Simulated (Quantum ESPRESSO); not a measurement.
Runs of Quantum ESPRESSO 7.5 on InTe2. The structure is trigonal, space group P-3m1 (No. 164). Conventional cell: a = 4.029 Å, b = 4.029 Å, c = 6.392 Å, α = 90.00°, β = 90.00°, γ = 120.00°. Around In (site symmetry -3m) lie 6 Te at 2.83 Å. Around Te (site symmetry 3m) lie 3 In at 2.83 Å. The cell was built by a generator and needn't be a form met in nature.

```csv
k mesh,mesh quality,gap on the mesh (eV),pressure (GPa),largest force (eV/Å)
"8 × 8 × 4, shifted",not flagged,none,8.3,1.69
"4 × 4 × 2, shifted",coarse,none,8.9,1.83
"6 × 6 × 4, shifted",coarse,none,8.2,(b)
"6 × 6 × 2, shifted",coarse,none,8.4,1.79
"2 × 2 × 2, shifted",coarse,none,(a),2.64
```

Alike in all rows: task phonons; level PBE; potentials or basis GBRV 1.5 PBE; no spin polarisation; cell as given; cutoff (eV) 762; smearing fermi-dirac 0.05 eV.

Q: Fill in the values left out.

A: (a) 12.8; (b) 1.72.

Caveats: some runs use coarse meshes; the atoms weren't relaxed first, which shifts the frequencies; the mesh is thin for the phonons of a metal; the cell is more than 3 GPa from zero pressure, which shifts response properties; this functional lacks dispersion, which binds the layers, so the pressure and a relaxed spacing across them are unreliable; forces of over 1 eV/Å show positions far from the minimum, so gaps and moduli don't describe the material at rest.

A k mesh can miss the band edges, and the runs leave out spin-orbit coupling on In, Te.

A gap of «none» marks a metal or a gap under the smearing width.

Time and hardware: 5 timed runs behind this (PBE phonon) took 3.7 to 24 min of wall time each (median 9.5 min), on one thread of Arm Neoverse V1. The hosts were shared with other jobs, which can slow a run.
